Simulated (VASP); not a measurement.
Crystal: GePt.

```
Ge Pt
1.0
     3.00855    0.00000    0.00000
     0.00000    3.00855    0.00000
     0.00000    0.00000    3.16477
Ge Pt
1 1
Direct
  0.00000 0.00000 0.00000
  0.50000 0.50000 0.50000
```

The cell was built by a generator and needn't be a form met in nature.

| Quantity | Value |
| --- | --- |
| Program | VASP 6.6.1 |
| Task | relaxation of cell and atoms |
| Functional | PBE |
| Potentials or basis | VASP PAW PBE potentials, release 64 (Ge_d, Pt) |
| Cutoff | 520 eV |
| k mesh | 7 × 7 × 7 |
| Occupations | gaussian, width 0.15 eV |
| Spin | no spin polarisation |

At the start: pressure 26.2 GPa; volume 14.32 Å³/atom.

Q: How do energy, volume and symmetry change on relaxing?

A: Over 7 steps the energy falls by 139.9 meV/atom and the volume is 16.21 Å³/atom (+13.2 %); space group P4/mmm (No. 123, to 0.05 Å).

The path:
```tsv
step	energy change (eV)	largest force (eV/Å)	pressure (GPa)	volume (Å³)
1	0.0000	0.0000	26.18	28.65
2	0.1408	0.0000	-17.66	39.48
3	-0.2800	0.0000	-2.27	32.96
4	-0.2805	0.0000	-1.46	32.55
5	-0.2719	0.0000	3.30	31.90
6	-0.2791	0.0000	0.69	32.35
7	-0.2798	0.0000	-0.08	32.43
```

Final structure:
```
CELL_PARAMETERS angstrom
3.13562 0.00000 0.00000
0.00000 3.13562 0.00000
0.00000 0.00000 3.29792
ATOMIC_POSITIONS crystal
Ge 0.00000 0.00000 0.00000
Pt 0.50000 0.50000 0.50000
```

The PBE cell relaxation behind this (2 atoms in its input) needed 74 s of wall time on one MPI rank of AMD EPYC 7R43 (Zen 3). Command: `mpirun -np 1 vasp_std > vasp.out`. The host was shared with other jobs.
